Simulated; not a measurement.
**LuTe (rocksalt): zero-pressure volume and bulk modulus with PBEsol + D3(BJ)**

An exercise on one series of results from a longer session: the logs are not shown, and one member is left open.

Computed with an electronic-structure code (DFT PBEsol + D3(BJ), scalar-relativistic, plane waves, PAW, unless a step's input says otherwise).

1 further run of the same task is left out (for a known fault of the program).

## Starting point

The structure is cubic, space group Fm-3m (No. 225). Conventional cell: a = 5.961 Å, b = 5.961 Å, c = 5.961 Å, α = 90.00°, β = 90.00°, γ = 90.00°. Lu (site symmetry m-3m) has 6 Te at 2.98 Å as nearest neighbours. Te (site symmetry m-3m) has 6 Lu at 2.98 Å as nearest neighbours.

As a file:

```xyz
2
Lattice="0.0000 2.9805 2.9805 2.9805 0.0000 2.9805 2.9805 2.9805 0.0000" Properties=species:S:1:pos:R:3 pbc="T T T"
Lu    2.9805    2.9805    2.9805
Te    0.0000    0.0000    0.0000
```

An earlier run on this cell at PBE gave 3.17 GPa at 26.477 Å³/atom (8×8×8 mesh), a metal on this mesh. The cell is compressed at this level.

Set-up of the first run:

Input file input.yaml:

```yaml
crystal:
  lattice:
    - [0.0, 2.9804994433, 2.9804994433]
    - [2.9804994433, 0.0, 2.9804994433]
    - [2.9804994433, 2.9804994433, 0.0]
  atoms:
    - { symbol: Lu, position: [0.5, 0.5, 0.5] }
    - { symbol: Te, position: [0.0, 0.0, 0.0] }
basis:
  ecutwfc: 420
  ecutrho_ratio: 4
kpoints:
  mp_grid: { grid: [8, 8, 8] }
hamiltonian:
  xc: pbesol
  dispersion: d3bj
scf:
  occupations: { method: gaussian, width: 0.05 }
output:
  forces: true
  stress: true
  eigenvalues: true
```

Run with:

```
$ dft run input.yaml --threads 4 --pin off --max-ram 6144MiB --backend cpu --events-out ev --progress --plain --runs-dir out
```

Steps of the session up to this table: At the given cell; Stepping to 25.906 Å³/atom; Stepping to 25.326 Å³/atom; Volume × 0.98 of the new zero; Volume × 1.02 of the new zero; Volume × 0.96 of the new zero; Volume × 1.04 of the new zero.

One of the session's tables, all rows but one given; the rest of the session is left out.

```
volume (Å³/atom)  energy (meV/atom)  pressure (GPa)
          24.313              10.92            3.54
          24.819                  ?               ?
          25.326               0.00           -0.01
          25.832               2.41           -1.52
          26.339               9.37           -2.89
```

Q: Estimate the row for volume (Å³/atom) = 24.819 from the others.

Worked estimate for «energy (meV/atom)». A straight line through the neighbours (24.313, 10.92) and (25.326, 0.00) gives 10.92 + (0.00 − 10.92) × (24.819 − 24.313) / (25.326 − 24.313) = 5.47; a parabola fitted to 3 rows on both sides gives 2.84.

**Answer.** energy (meV/atom): 2.67; pressure (GPa): 1.67. In «energy (meV/atom)» the line misses by +2.80 and the parabola by +0.17.

volume (Å³/atom), energy (meV/atom) and a bar:
```
    24.31       10.9 ##############################
    24.82        2.7 #######
    25.33        0.0 
    25.83        2.4 #######
    26.34        9.4 ##########################
```

Limits of these values: Spin–orbit coupling is left out, though the cell holds Lu; it can open a gap where p bands cross.

Run times: 8 of the runs behind this (inputs of 2 atoms) took 0.99 to 1.3 s of wall time each (median 1.1 s), on 4 threads of Intel Xeon Platinum 8259CL (Skylake/Cascade Lake). Among them: PBE single point, 0.99 s. The hosts were shared, and the program was a development build.
